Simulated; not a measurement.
# Hf2Br: competing structures

These are results of DFT PBE, scalar-relativistic, plane waves, PAW, not measurements. All cells share a 420 eV cutoff and Γ-centred k meshes spaced at most about 0.3 Å⁻¹ (about 0.25 or finer for metals, 2π included). No spin polarisation.

The zero of energy is the elements' standard structures at the same level; no fitted shifts are applied. The references include crystalline Br.

Temperature and zero-point effects are left out. Larger cells and other orderings weren't all tried, so the list isn't exhaustive. These runs have no spin–orbit coupling, which can matter for Hf. In Fm-3m, P6/mmm an odd number of electrons in the primitive cell allows no gap without spin; a larger cell or a magnetic state could open one. A magnetic state wasn't ruled out in cells without spin, among them Fm-3m, P6/mmm. The reference form of Br is held partly by dispersion forces, which this level lacks.

Invented guesses were relaxed alike, and ends that match in structure were merged. ΔE counts from the first row. Coordination counts Br atoms around Hf (those within 1.25 times the shortest such distance or 1.15 times the sum of covalent radii, 1.27 where that leaves under three; a plus sign parts nearer from farther groups; the shortest distance is added where it exceeds 1.18 times the sum of covalent radii; a slash parts the counts of unlike sites). The ends were matched against large subsets of the Crystallography Open Database and the Materials Project, so a missing match doesn't prove that a structure is unreported.

| # | reached from | type and space group | atoms | Å³/atom | coordination | ΔE (meV/atom) | gap on mesh (eV) | in databases |
| --- | --- | --- | --- | --- | --- | --- | --- | --- |
| 1 | a cell proposed by chemical analogy | P-3m1 (No. 164) | 6 | 25.8 | Hf 3/3+3 from 4.8 Å | 0 | 0.00 | no match |
| 2 | a cell proposed by chemical analogy | P-3m1 (No. 164) | 6 | 25.5 | Hf 1 from 4.4 Å/3 | 27 | 0.00 | no match |
| 3 | a cell proposed by chemical analogy | P6_3/mmc (No. 194) | 6 | 22.3 | Hf 3 | 297 | 0.00 | no match |
| 4 | anti-fluorite type (Fm-3m) | anti-fluorite, Fm-3m (No. 225) | 3 | 22.9 | Hf 4 | 1117 | 0.00 | no match |
| 5 | AlB2 type (P6/mmm) | P6/mmm (No. 191) | 3 | 23.9 | Hf 6 | 1286 | 0.00 | no match |

The lowest: Space group P-3m1 (No. 164), trigonal, a = 3.358 Å, c = 15.834 Å. Hf on its first site is surrounded by 3 Br at 2.75 Å, 3 Hf at 3.07 Å and 6 Hf at 3.36 Å; Hf on its second site is surrounded by 3 Hf at 3.07 Å and 9 Hf at 3.29–3.36 Å; Br is surrounded by 3 Hf at 2.75 Å and 6 Br at 3.36 Å. Its energy over the elements is −0.54 eV/atom. A negative formation energy is needed for stability but isn't enough: competing phases decide. An observed structure of this formula, if there is one, may be missing.

```
Hf Br
1.0
     3.35802    0.00000    0.00000
    -1.67901    2.90813    0.00000
     0.00000    0.00000   15.83351
Hf Br
4 2
Direct
  0.00000 0.00000 0.23433
  0.33333 0.66667 0.08384
  0.00000 0.00000 0.76567
  0.66667 0.33333 0.91616
  0.66667 0.33333 0.35786
  0.33333 0.66667 0.64214
```

The second: Space group P-3m1 (No. 164), trigonal, a = 3.344 Å, c = 15.782 Å. Hf on its first site has 3 Br at 2.76 Å, 3 Hf at 3.09 Å and 6 Hf at 3.34 Å; around Hf on its second site lie 12 Hf at 3.09–3.34 Å; Br is surrounded by 3 Hf at 2.76 Å and 6 Br at 3.34 Å. Counting Br atoms around Hf, the first has Hf 3/3+3 from 4.8 Å and the second has Hf 1 from 4.4 Å/3. Cells relaxed within their symmetry can be saddle points. Some structure types and database cells were kept out of the candidates from the start, so a known form may be missing.
